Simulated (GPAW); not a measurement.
Runs of GPAW 26.7.0 on DyTe. It takes space group P-6m2 (No. 187, hexagonal). Conventional cell: a = 4.104 Å, b = 4.104 Å, c = 4.005 Å, α = 90.00°, β = 90.00°, γ = 120.00°. Around Dy (site symmetry -6m2) lie 6 Te at 3.10 Å. Around Te (site symmetry -6m2) lie 6 Dy at 3.10 Å. The cell comes from a database or a generator and needn't be the stable form of this composition.

```tsv
level	potentials or basis	spin	U	fixed moment (μB)	gap on the mesh (eV)	pressure (GPa)	moment (μB)
PBE+U	GPAW PAW data sets (gpaw-data 1.2.1), pw	off	Dy f U = 6 eV	-	0.15	(a)	-
LDA+U	the program's PAW data sets (release 1.2.1) made for this functional, pw	off	Dy f U = 2 eV	-	0.03	1.1	-
LDA+U	the program's PAW data sets (release 1.2.1) made for this functional, pw	collinear, zero start	Dy f U = 2 eV	-	0.03	1.1	0.00
LDA+U	the program's PAW data sets (release 1.2.1) made for this functional, pw	collinear, ferromagnetic start	Dy f U = 2 eV	1.0	-	0.3	1.00
```

Alike in all rows: task single point; cell as given; k mesh 5 × 5 × 5; cutoff (eV) 800; smearing gaussian 0.05 eV.

Problem. Fill in the values left out.

Solution. (a) 9.2.

Caveats: one-centre terms of the f shell are cut off; spin-orbit coupling is left out, which moves the levels of the heavy elements; an odd mesh through Γ misses points on the zone boundary, where band edges often lie (some runs); the magnetic or orbital state may not be the lowest (some runs); the run has no moments, though such compounds are often magnetic (some runs); a magnetic state may lie lower (some runs); the total moment is fixed, so each spin has its own Fermi level (some runs).

A k mesh can miss the band edges, and the runs leave out spin-orbit coupling on Dy, Te.

Wall-clock times with 2 atoms in the input: PBE+U single point, 85 s; LDA+U single point (3 runs), 45 s to 3.8 min each. They ran on one thread of AMD EPYC 9R45 (Zen 5). The times give a sense of scale, and aren't a controlled comparison. The hosts were shared, so the times are rough.
